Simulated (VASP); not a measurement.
The system is V3As.

```
V As
1.0
     4.02718    0.00000    0.00000
     0.00000    4.02718    0.00000
     0.00000    0.00000    4.02718
V As
3 1
Direct
  0.00000 0.50000 0.50000
  0.50000 0.00000 0.50000
  0.50000 0.50000 0.00000
  0.00000 0.00000 0.00000
```

The cell was built by a generator and needn't be a form met in nature.

Base run:

```yaml
Program: VASP 6.6.1
Functional: PBE
Potentials_or_basis: VASP PAW PBE potentials, release 64 (V_sv, As)
Cutoff: 520 eV
k_mesh: 5 × 5 × 5
Occupations: fermi-dirac, width 0.1 eV
Spin: no spin polarisation
Hubbard_terms: V d U = 3.0 eV
```

Its results: band gap on the k mesh none (metal or under the smearing width); pressure -19.0 GPa.

Problem. The run is repeated on the same cell with these changes: hubbard terms from V d U = 3.0 eV to none; further incar settings from ALGO = Fast; EDIFF = 1e-07; NBANDS = 30 to ALGO = Fast; EDIFF = 1e-06; NBANDS = 30. What comes out?

Solution. Band gap on the k mesh none (metal or under the smearing width); pressure -23.1 GPa.

Caveats: U without spin polarisation on a metal has little footing (some runs); the U is typed as a test and isn't derived for this compound (some runs); so large a pressure means that the cell lies far from this level's equilibrium, or that cutoff or potentials fall short (some runs).

Wall-clock times with 4 atoms in the input: PBE single point, 28 s; PBE+U single point, 32 s. They ran on one MPI rank of Intel Xeon Platinum 8259CL (Skylake/Cascade Lake). Launch command: `mpirun -np 1 vasp_std > vasp.out`. The times give a sense of scale, and aren't a controlled comparison. The hosts were shared, so the times are rough.
